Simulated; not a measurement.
# Nb2N (P-3m1): convergence test of the k-point mesh from a Python script

A script is to give a convergence test of the k-point mesh; the system is Nb2N (P-3m1).

All numbers are computed with an electronic-structure code through its Python package. Level of theory: DFT LDA, plane waves, PAW.

### Step 1. The system

The structure is trigonal, space group P-3m1 (No. 164). The conventional cell has a = 3.157 Å, b = 3.157 Å, c = 4.857 Å, α = 90.00°, β = 90.00°, γ = 120.00°. Around Nb (site symmetry 3m) lie 3 N at 2.18 Å. N (site symmetry -3m) is surrounded by 6 Nb at 2.18 Å.

The script holds or builds the structure itself.

### Step 2. The code

nb2n.py reads:

```python
# -*- coding: utf-8 -*-
'''k-point test for Nb2N.'''

import csv

import dft as az

cell = (
    az.Lattice.from_parameters(3.15742, 3.15742, 4.856693, alpha=90, beta=90, gamma=120)
    .space_group(164)
    .atom('Nb', (2 / 3, 1 / 3, 0.25242))
    .atom('N', (0.0, 0.0, 0.5))
)

calculation = cell.calculation()
calculation = calculation.scf(tolerance=1e-10)
calculation = calculation.occupations('fermi_dirac', width=100 * az.meV)
calculation = calculation.functional('LDA').pseudopotentials('paw')

rows = []
for value in [(3, 3, 2), (4, 4, 2), (5, 5, 3), (7, 7, 4), (8, 8, 5), (10, 10, 6)]:
    report = calculation.kpoints(*value).run(threads=1).report
    rows.append((value, report['free_energy_ev'] / len(report['lattice']['sites']), report['n_iterations'], report['n_kpoints']))

with open('kconv.csv', 'w', newline='') as handle:
    writer = csv.writer(handle)
    writer.writerow(['mesh', 'F/atom (eV)', 'iterations', 'k-points'])
    writer.writerows([round(v, 5) if isinstance(v, float) else v for v in row] for row in rows)

# the last row is the reference
for row in rows[:-1]:
    shift = 1000 * (row[1] - rows[-1][1])
    print(f'{row[0]}: {shift:+.2f} meV/atom' + ('  (within 2 meV)' if abs(shift) < 2 else ''))
```

### Step 3. The calls as engine input

The engine receives this input (first run):

```yaml
crystal:
  lattice:
    a: 3.15742
    b: 3.15742
    c: 4.856693
    alpha: 90.0
    beta: 90.0
    gamma: 120.0
  space_group: 164
  atoms:
    - { symbol: Nb, position: [0.6666666666666666, 0.3333333333333333, 0.25242] }
    - { symbol: "N", position: [0.0, 0.0, 0.5] }
kpoints:
  mp_grid:
    grid: [3, 3, 2]
hamiltonian:
  xc: lda
  pseudopotentials:
    kind: paw
scf:
  convergence:
    dr2_threshold: 1.0e-10
  occupations:
    method: fermi_dirac
    width: 0.1
```

### Step 4. The run

The run is started by

```sh
$ python nb2n.py
```

Log:

```text
DeckWarning: basis.ecutwfc = 420 eV, auto-derived from the records' recommended cutoffs: set by Nb (normal level)
(3, 3, 2): +161.89 meV/atom
(4, 4, 2): +39.46 meV/atom
(5, 5, 3): +3.84 meV/atom
(7, 7, 4): -1.02 meV/atom  (within 2 meV)
(8, 8, 5): +0.01 meV/atom  (within 2 meV)
```

(Warnings from the package without file and line.)

Run time: 6.6 s. Hardware: 1 thread of Arm Neoverse V2, shared host; peak memory 0.38 GiB.

It wrote kconv.csv:

```csv
mesh,F/atom (eV),iterations,k-points
"(3, 3, 2)",-3087.1295,9,6
"(4, 4, 2)",-3087.25193,8,8
"(5, 5, 3)",-3087.28755,8,12
"(7, 7, 4)",-3087.29241,8,28
"(8, 8, 5)",-3087.29138,8,40
"(10, 10, 6)",-3087.29139,8,72
```

### Step 5. What changed from run to run

The engine's inputs for some of the other runs:

Run 3, against run 1:

```diff
@@ -15 +15 @@
-    grid: [3, 3, 2]
+    grid: [5, 5, 3]
```

Run 5, against run 1:

```diff
@@ -15 +15 @@
-    grid: [3, 3, 2]
+    grid: [8, 8, 5]
```

Run 6, against run 1:

```diff
@@ -15 +15 @@
-    grid: [3, 3, 2]
+    grid: [10, 10, 6]
```

### Step 6. The runs side by side

One row for each of the 6 runs:

| run | k mesh | energy from run 6 (meV/atom) | SCF cycles | CPU time (s) |
| --- | --- | --- | --- | --- |
| 1 | [3, 3, 2] | 161.89 | 9 | 0.4 |
| 2 | [4, 4, 2] | 39.46 | 8 | 0.35 |
| 3 | [5, 5, 3] | 3.84 | 8 | 0.47 |
| 4 | [7, 7, 4] | -1.02 | 8 | 0.92 |
| 5 | [8, 8, 5] | 0.01 | 8 | 1.3 |
| 6 | [10, 10, 6] | 0.00 | 8 | 2.2 |

Energies are free energies F = E - TS of the smeared occupations. 

### Step 7. Outcome

| quantity | value |
| --- | --- |
| runs compared | 6 |
| last run but one, from the last | +0.01 meV/atom |
| within 5 meV/atom of the last run from | [5, 5, 3] |

What this shows: From 7×7×4 on it stays within 2 meV an atom of the value at 10×10×6; the first row (3×3×2) is off by 161.9 meV and the last but one by 0.01 meV. This holds for F at a smearing of 0.1 eV; a narrower one needs a denser mesh. It goes up and down, since the sum over k-points isn't variational. Reading the output:
- Spin is left out of this run.
- This cell is a computed structure, which may not be the phase found in nature.
- Shifts are counted from the finest mesh, which is itself no proven limit.
